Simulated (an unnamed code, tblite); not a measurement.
## A script for Mg$_{2}$SO (GFN2-xTB)

These are simulated results from tblite 0.8.0, not measurements. The cell was built from a prototype and was relaxed with r2SCAN in plane waves (unnamed code). It may be hypothetical. All runs are without spin polarisation.

Space group R3m (No. 160), trigonal; a = 3.594 Å, c = 18.089 Å in the conventional setting, 16.86 Å³ an atom. Around O lie 4 Mg at 1.96–2.15 Å; around S lie 4 Mg at 2.34–2.43 Å; around Mg lie 3 O at 2.15 Å and 1 S at 2.43 Å; around Mg lie 1 O at 1.96 Å and 3 S at 2.34 Å.

tblite solves periodic systems at the zone centre alone, so the script builds a cluster of 3×3×1 conventional cells (108 atoms), which folds in a coarse mesh of k points.

run.py reads:

```python
import json
from ase import Atoms
from ase.build import make_supercell
from ase.units import Bohr, GPa, Hartree
from tblite.interface import Calculator

atoms = Atoms(['O', 'S', 'Mg', 'Mg'],
              cell=[[1.797124, 1.03757, 6.029671], [-1.797124, 1.03757, 6.029671], [0.0, -2.07514, 6.029671]],
              scaled_positions=[[0.001111, 0.001111, 0.001111], [0.50261, 0.50261, 0.50261], [0.636719, 0.636719, 0.636719], [0.109559, 0.109559, 0.109559]],
              pbc=True)
cluster = make_supercell(atoms, [[0, 3, -3], [3, -3, 0], [-1, -1, -1]])
calc = Calculator('GFN2-xTB', cluster.numbers, cluster.positions / Bohr, lattice=cluster.cell[:] / Bohr, periodic=cluster.pbc)
calc.set('temperature', 0.02 / Hartree)
calc.set('max-iter', 150)
res = calc.singlepoint()
levels = res.get('orbital-energies') * Hartree
nv = round(res.get('orbital-occupations').sum() / 2)
cells = len(cluster) // len(atoms)
out = {'energy_per_cell': res.get('energy') * Hartree / cells, 'homo': levels[nv - 1], 'lumo': levels[nv],
       'stress': (-res.get('virial') * Hartree / cluster.get_volume() / GPa).tolist(), 'charges': res.get('charges')[:len(atoms)].tolist(), 'electrons': 2 * nv / cells}
json.dump(out, open('results.json', 'w'))
for key, value in out.items():
    print(key, value)
```

Command: `python run.py`.

What it printed:

```
------------------------------------------------------------
  cycle        total energy    energy error   density error
------------------------------------------------------------
      1     -208.6023792185  -2.0914111E+02   5.5549956E-01
      2     -229.3333831575  -2.0731004E+01   2.3516328E-01
      3     -229.5314912535  -1.9810810E-01   3.3933215E-01
      4     -228.6147007973   9.1679046E-01   3.7315232E-01
      5     -230.4757575982  -1.8610568E+00   3.8507584E-01
      6     -231.0259605321  -5.5020293E-01   3.3233145E-01
      7     -231.6879256072  -6.6196508E-01   2.7845037E-01
      8     -231.3591446092   3.2878100E-01   2.8599100E-01
      9     -231.3208864484   3.8258161E-02   2.8700852E-01
     10     -231.2077172725   1.1316918E-01   2.7563967E-01
     11     -230.8761562272   3.3156105E-01   2.4914889E-01
     12     -231.6415751930  -7.6541897E-01   2.1439116E-01
     13     -232.3377579477  -6.9618275E-01   1.5810951E-01
     14     -232.9842936060  -6.4653566E-01   8.8130097E-02
     15     -232.8905386467   9.3754959E-02   7.7571094E-02
     16     -232.9246631537  -3.4124507E-02   6.7470415E-02
     17     -232.8829668439   4.1696310E-02   6.6340816E-02
     18     -233.0316360839  -1.4866924E-01   5.9427729E-02
     19     -233.0181956543   1.3440430E-02   5.4248924E-02
     20     -233.0587529141  -4.0557260E-02   4.1271386E-02
     21     -233.1174904041  -5.8737490E-02   2.8595895E-02
     22     -233.1247040606  -7.2136566E-03   2.3731624E-02
     23     -233.1273683562  -2.6642956E-03   2.3557644E-02
     24     -233.1254384231   1.9299331E-03   2.3597256E-02
     25     -233.1258155456  -3.7712244E-04   2.3582744E-02
     26     -233.1273364850  -1.5209395E-03   2.3305763E-02
     27     -233.1256030545   1.7334306E-03   2.3146049E-02
     28     -233.1255645655   3.8488990E-05   2.3161871E-02
     29     -233.1252534271   3.1113837E-04   2.3006370E-02
     30     -233.1251246750   1.2875212E-04   2.2912883E-02
     31     -233.1249584276   1.6624735E-04   2.2959553E-02
     32     -233.1251826143  -2.2418663E-04   2.2932412E-02
     33     -233.1269592433  -1.7766290E-03   2.2766546E-02
     34     -233.1258506597   1.1085836E-03   2.2802250E-02
     35     -233.1248300986   1.0205611E-03   2.2891902E-02
     36     -233.1337275349  -8.8974363E-03   2.1775314E-02
     37     -233.2381993780  -1.0447184E-01   1.2895421E-02
     38     -233.1166994340   1.2149994E-01   1.9428089E-02
     39     -233.1204757728  -3.7763389E-03   1.9176608E-02
     40     -233.1233244289  -2.8486561E-03   1.8983160E-02
     41     -233.1244919634  -1.1675344E-03   1.8852701E-02
     42     -233.1479683934  -2.3476430E-02   1.7152185E-02
     43     -233.2487438949  -1.0077550E-01   7.9384812E-03
     44     -233.2367605311   1.1983364E-02   9.2080214E-03
     45     -233.2405560597  -3.7955286E-03   8.6745345E-03
     46     -233.2394215772   1.1344825E-03   8.8229740E-03
     47     -233.2210316983   1.8389879E-02   1.0914250E-02
     48     -233.2225010234  -1.4693251E-03   1.0632762E-02
     49     -233.2265195437  -4.0185203E-03   1.0201365E-02
     50     -233.2246435809   1.8759628E-03   1.0407610E-02
     51     -233.2293964128  -4.7528319E-03   9.9289743E-03
     52     -233.2562146275  -2.6818215E-02   6.5043255E-03
     53     -233.2657208007  -9.5061732E-03   4.7592352E-03
     54     -233.2659057448  -1.8494408E-04   4.6760009E-03
     55     -233.2661277642  -2.2201943E-04   4.5834415E-03
     56     -233.2661265436   1.2206107E-06   4.5844809E-03
     57     -233.2659658676   1.6067600E-04   4.6269064E-03
     58     -233.2653240110   6.4185661E-04   4.7183202E-03
     59     -233.2655207325  -1.9672147E-04   4.6697662E-03
     60     -233.2658269933  -3.0626081E-04   4.5912114E-03
     61     -233.2660107914  -1.8379808E-04   4.5400766E-03
     62     -233.2656298680   3.8092336E-04   4.6055232E-03
     63     -233.2660549179  -4.2504991E-04   4.4606029E-03
     64     -233.2679498575  -1.8949396E-03   3.9143180E-03
     65     -233.2709915787  -3.0417212E-03   2.9182480E-03
     66     -233.2711535387  -1.6196000E-04   2.8262436E-03
     67     -233.2715625464  -4.0900765E-04   2.6539970E-03
     68     -233.2713200801   2.4246630E-04   2.7521271E-03
     69     -233.2706032914   7.1678866E-04   3.0242010E-03
     70     -233.2704069692   1.9632222E-04   3.1104309E-03
     71     -233.2711573466  -7.5037740E-04   2.8351823E-03
     72     -233.2712525424  -9.5195809E-05   2.7888428E-03
     73     -233.2711522292   1.0031320E-04   2.8308165E-03
     74     -233.2707667227   3.8550648E-04   2.9454299E-03
     75     -233.2716532387  -8.8651599E-04   2.5802337E-03
     76     -233.2726323660  -9.7912724E-04   2.0997316E-03
     77     -233.2729202404  -2.8787439E-04   1.9272452E-03
     78     -233.2727443002   1.7594015E-04   2.0243495E-03
     79     -233.2727643413  -2.0041072E-05   2.0101301E-03
     80     -233.2734123604  -6.4801910E-04   1.6098714E-03
     81     -233.2736639640  -2.5160358E-04   1.4063799E-03
     82     -233.2737707482  -1.0678428E-04   1.2771631E-03
     83     -233.2739369603  -1.6621208E-04   1.0862790E-03
     84     -233.2740389006  -1.0194027E-04   9.6871968E-04
     85     -233.2740502272  -1.1326579E-05   9.5219290E-04
     86     -233.2740697272  -1.9500002E-05   9.4476648E-04
     87     -233.2742158848  -1.4615761E-04   7.2689195E-04
     88     -233.2742639230  -4.8038199E-05   5.9631743E-04
     89     -233.2742689658  -5.0428447E-06   5.7310299E-04
     90     -233.2742733942  -4.4284016E-06   5.4481825E-04
     91     -233.2742745079  -1.1136719E-06   5.0574080E-04
     92     -233.2742815404  -7.0325114E-06   4.7180437E-04
     93     -233.2742865555  -5.0151073E-06   4.6323308E-04
     94     -233.2742802808   6.2746933E-06   4.7528637E-04
     95     -233.2742862035  -5.9226295E-06   4.7403008E-04
     96     -233.2742123491   7.3854323E-05   5.9860096E-04
     97     -233.2741959713   1.6377817E-05   6.1005658E-04
     98     -233.2743088225  -1.1285122E-04   3.3392724E-04
     99     -233.2743163690  -7.5464699E-06   3.0351585E-04
    100     -233.2743174794  -1.1104208E-06   3.0142187E-04
    101     -233.2743024935   1.4985901E-05   3.5106268E-04
    102     -233.2743287672  -2.6273681E-05   2.6141383E-04
    103     -233.2743422681  -1.3500875E-05   1.9438353E-04
    104     -233.2743440027  -1.7346177E-06   1.6531121E-04
    105     -233.2743438572   1.4549460E-07   1.6005435E-04
    106     -233.2743420913   1.7659455E-06   1.6859451E-04
    107     -233.2743428607  -7.6940867E-07   1.6344323E-04
    108     -233.2743387937   4.0669304E-06   1.8713459E-04
    109     -233.2743407659  -1.9721770E-06   1.7386982E-04
    110     -233.2743465374  -5.7715243E-06   1.3165854E-04
    111     -233.2743450800   1.4574852E-06   1.4110747E-04
    112     -233.2743453434  -2.6340413E-07   1.3815877E-04
    113     -233.2743443331   1.0102849E-06   1.4586830E-04
    114     -233.2743448676  -5.3452052E-07   1.4180676E-04
    115     -233.2743494169  -4.5492962E-06   1.0074483E-04
    116     -233.2743527671  -3.3502216E-06   5.0599387E-05
    117     -233.2743534966  -7.2945829E-07   3.0195618E-05
    118     -233.2743533982   9.8337779E-08   3.2791297E-05
    119     -233.2743533995  -1.3032491E-09   3.2720645E-05
    120     -233.2743524969   9.0262716E-07   5.5414565E-05
    121     -233.2743522518   2.4507079E-07   6.0196705E-05
    122     -233.2743535962  -1.3443876E-06   2.3512337E-05
    123     -233.2743537811  -1.8490232E-07   1.2374931E-05
------------------------------------------------------------

energy_per_cell -235.1006848267768
homo -13.0115321205076
lumo -13.011532041534212
stress [[-7.259255133872331, -0.00014614543054737168, -6.967096683341998e-07], [-0.0001461454305474262, -7.259421784611002, 2.4585152972294622e-06], [-6.967096685152071e-07, 2.458515297254059e-06, -7.821993441333054]]
charges [-0.4405065581626719, -0.43238613604695675, 0.43249111549575153, 0.4404159195410928]
electrons 16.0
```

The cycle table is in hartree for the whole cluster, and the lines after it are in eV (the energy for one cell). The printed stress is in GPa and positive in compression, and the pressure is its mean diagonal.

GFN2-xTB gives no gap at the points read. On the same cell, plane-wave PBE (unnamed code, 8×8×8 k points and the special points) gives a gap of 1.31 eV and r2SCAN a gap of 1.85 eV; on shared hosts these took about 11 and 25 core-seconds on the 4-atom cell. Semilocal gaps usually lie below measured ones. This method closes a gap that PBE finds, a failure in kind.

The pressure on this cell is -7.4 GPa (positive in compression).

xTB was fitted mostly to molecules, and a small cluster samples few k points, so gaps, pressures and kinks along a curve can be far from a solid's.
